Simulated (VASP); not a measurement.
## VASP 6.6.1 run: CdTe

INCAR

```
LREAL = .FALSE.
ENCUT = 520
LDAUL = 2 -1
LDAUTYPE = 2
LMAXMIX = 4
LASPH = .TRUE.
LDAU = .TRUE.
GGA = PE
LCHARG = .FALSE.
NELM = 100
LDAUJ = 0 0
EDIFF = 1E-7
IBRION = -1
NSW = 0
LDAUU = 3.0 0
LWAVE = .FALSE.
ISMEAR = -1
PREC = Accurate
SIGMA = 0.02
NBANDS = 16
ISIF = 2
NELMIN = 4
```

KPOINTS

```
KPOINTS created by Atomic Simulation Environment
0
Gamma
6 6 6
0 0 0
```

POSCAR

```
Cd Te
 1.0000000000000000
    -0.0403846286000000    3.2723700388000001    3.2723700388000001
     3.2723700388000001   -0.0403846286000000    3.2723700388000001
     3.2723700388000001    3.2723700388000001   -0.0403846286000000
 Cd  Te
   1   1
Cartesian
 -0.0078256816161634 -0.0078256816161634 -0.0078256816161634
  1.6339145438661644  1.6339145438661644  1.6339145438661644
```

The recommended PBE PAW datasets give the neutral cell 18 valence electrons.

Command

```
mpirun -np 1 vasp_std
```

Task: Predict the outcome of this run.

Result: It converged. Results: gap between bands v and c on the k mesh 0.69 eV; least direct gap on the k mesh 0.69 eV; pressure 0.7 GPa. Band v is the last that the valence electrons fill when counted band by band, and c is the next.

OSZICAR

```
N       E                     dE             d eps       ncg     rms          rms(c)
DAV:   1     0.983830151502E+02    0.98383E+02   -0.83513E+03  1040   0.969E+02
DAV:   2    -0.738122453257E+00   -0.99121E+02   -0.95186E+02  1264   0.228E+02
DAV:   3    -0.443175048756E+01   -0.36936E+01   -0.36889E+01  1248   0.479E+01
DAV:   4    -0.446529397027E+01   -0.33543E-01   -0.33542E-01  1528   0.403E+00
DAV:   5    -0.446535607608E+01   -0.62106E-04   -0.62106E-04  1344   0.169E-01    0.546E+00
DAV:   6    -0.427226020454E+01    0.19310E+00   -0.35088E-01  1168   0.684E+00    0.419E+00
DAV:   7    -0.426389201120E+01    0.83682E-02   -0.11084E-01  1168   0.222E+00    0.156E+00
DAV:   8    -0.426626700028E+01   -0.23750E-02   -0.13958E-02  1160   0.129E+00    0.482E-01
DAV:   9    -0.426683585951E+01   -0.56886E-03   -0.12961E-03  1232   0.372E-01    0.127E-01
DAV:  10    -0.426688879955E+01   -0.52940E-04   -0.15296E-04  1336   0.141E-01    0.719E-02
DAV:  11    -0.426693430612E+01   -0.45507E-04   -0.72193E-05  1136   0.611E-02    0.283E-02
DAV:  12    -0.426693437013E+01   -0.64014E-07   -0.29518E-06  1368   0.140E-02    0.129E-02
DAV:  13    -0.426693613221E+01   -0.17621E-05   -0.65838E-06  1176   0.113E-02    0.171E-02
DAV:  14    -0.426693589025E+01    0.24196E-06   -0.79339E-07  1320   0.600E-03    0.450E-03
DAV:  15    -0.426693600665E+01   -0.11640E-06   -0.10962E-07  1016   0.164E-03    0.180E-03
DAV:  16    -0.426693606435E+01   -0.57698E-07   -0.43081E-08   984   0.115E-03
   1 F= -.42669361E+01 E0= -.42669361E+01  d E =-.199209E-09
```

On sound settings PBE gives a gap of 0.57 eV on its mesh and a pressure of 0.7 GPa for the intended cell.

Timing: the VASP run behind this (2 atoms in its input) took 47 s of wall time on one MPI rank of Intel Xeon Platinum 8488C. The host was shared, so the time is rough.
